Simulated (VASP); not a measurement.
# MnS: exchange constants from collinear orders

MnS, Fm-3m (no. 225), 16 atoms in the cell. PBE, DFT+U, collinear orders mapped on a Heisenberg model; PAW potentials Mn_pv, S (PBE set).

Supercell matrix: 2, 0, 0, 0, 2, 0, 0, 0, 2; U: 7 eV on Mn d; LDAUTYPE: 2.

## Input

INCAR.step1:
```
SYSTEM = MnS
  PREC = Accurate
  ENCUT = 450
  EDIFF = 1E-6
  NELM = 200
  ALGO = Normal
  ISMEAR = 0
  SIGMA = 0.05
  LREAL = .FALSE.
  LASPH = .TRUE.
  LMAXMIX = 4
  LORBIT = 11
  LWAVE = .FALSE.
  LCHARG = .FALSE.
  GGA = PE
  ISPIN = 2
  AMIX = 0.2
  BMIX = 1E-4
  AMIX_MAG = 0.8
  BMIX_MAG = 1E-4
  LDAU = .TRUE.
  LDAUTYPE = 2
  LDAUL = 2 -1
  LDAUU = 7 0
  LDAUJ = 0 0
  LDAUPRINT = 1
  MAGMOM = 5 5 5 5 5 5 5 5 0 0 0 0 0 0 0 0
```

INCAR.step2, as INCAR.step1 but for:
```
- MAGMOM = 5 5 5 5 5 5 5 5 0 0 0 0 0 0 0 0
+ MAGMOM = 5 5 5 5 -5 -5 -5 -5 0 0 0 0 0 0 0 0
```

INCAR.step3 to INCAR.step5 change the same tag again: MAGMOM = 5 5 -5 -5 -5 -5 5 5 0 0 0 0 0 0 0 0, 5 5 5 -5 -5 5 -5 -5 0 0 0 0 0 0 0 0, 5 5 5 5 5 -5 -5 -5 0 0 0 0 0 0 0 0.

KPOINTS:
```
k-points
0
Gamma
  3 3 3
```

POSCAR:
```
MnS
1.0
    0.0000000000      5.2090000000      5.2090000000
    5.2090000000      0.0000000000      5.2090000000
    5.2090000000      5.2090000000      0.0000000000
Mn S
8 8
Direct
    0.0000000000      0.0000000000      0.0000000000
    0.0000000000      0.0000000000      0.5000000000
    0.0000000000      0.5000000000      0.0000000000
    0.0000000000      0.5000000000      0.5000000000
    0.5000000000      0.0000000000      0.0000000000
    0.5000000000      0.0000000000      0.5000000000
    0.5000000000      0.5000000000      0.0000000000
    0.5000000000      0.5000000000      0.5000000000
    0.2500000000      0.2500000000      0.2500000000
    0.2500000000      0.2500000000      0.7500000000
    0.2500000000      0.7500000000      0.2500000000
    0.2500000000      0.7500000000      0.7500000000
    0.7500000000      0.2500000000      0.2500000000
    0.7500000000      0.2500000000      0.7500000000
    0.7500000000      0.7500000000      0.2500000000
    0.7500000000      0.7500000000      0.7500000000
```

Commands (each step's output is kept before the next begins):
```
cat potpaw_PBE.64/Mn_pv/POTCAR potpaw_PBE.64/S/POTCAR > POTCAR
cp INCAR.step1 INCAR
mpirun -np 4 vasp_std > vasp.out
rm WAVECAR CHG
cp INCAR.step2 INCAR
mpirun -np 4 vasp_std > vasp.out
rm WAVECAR CHG
cp INCAR.step3 INCAR
mpirun -np 4 vasp_std > vasp.out
rm WAVECAR CHG
cp INCAR.step4 INCAR
mpirun -np 4 vasp_std > vasp.out
rm WAVECAR CHG
cp INCAR.step5 INCAR
mpirun -np 4 vasp_std > vasp.out
```

## Result

- Lowest order (signs of the moments, atom by atom): ++++----
- Mean-field ordering temperature (K): 48

Magnetic orders; + and - are the signs of the moments in the order of the atoms:

| Order of the moments | Energy (meV per magnetic atom) | Moment (muB) | Gap (eV) | Order kept, with moments over 0.3 muB |
|---|---|---|---|---|
| parallel | 0.0 | 4.69 | 1.36 | yes |
| ++++---- | -18.4 | 4.64 | 2.61 | yes |
| ++----++ | -8.0 | 4.67 | 1.34 | yes |
| +++--+-- | -13.4 | 4.66 | 1.55 | yes |
| +++++--- | -15.4 | 4.65 | 1.56 | yes |

Exchange constants fitted:

| Shell | Distance (Å) | Neighbours | J (meV) |
|---|---|---|---|
| 1 | 3.68 | 12 | -1.01 |
| 2 | 5.21 | 6 | -2.07 |

DFT+U with 7 eV on Mn d.

Energies follow E = E0 - sum over pairs, each counted once, of J e_i.e_j with unit vectors, so a positive J favours parallel moments.

Limits: Mean-field theory gives too high a temperature for these constants; only collinear orders were run; these are results with U (7 eV on Mn d).

VASP 6.6.1 took 384 s on 4 cores (Intel Xeon 6975P-C (Granite Rapids)), a shared host.
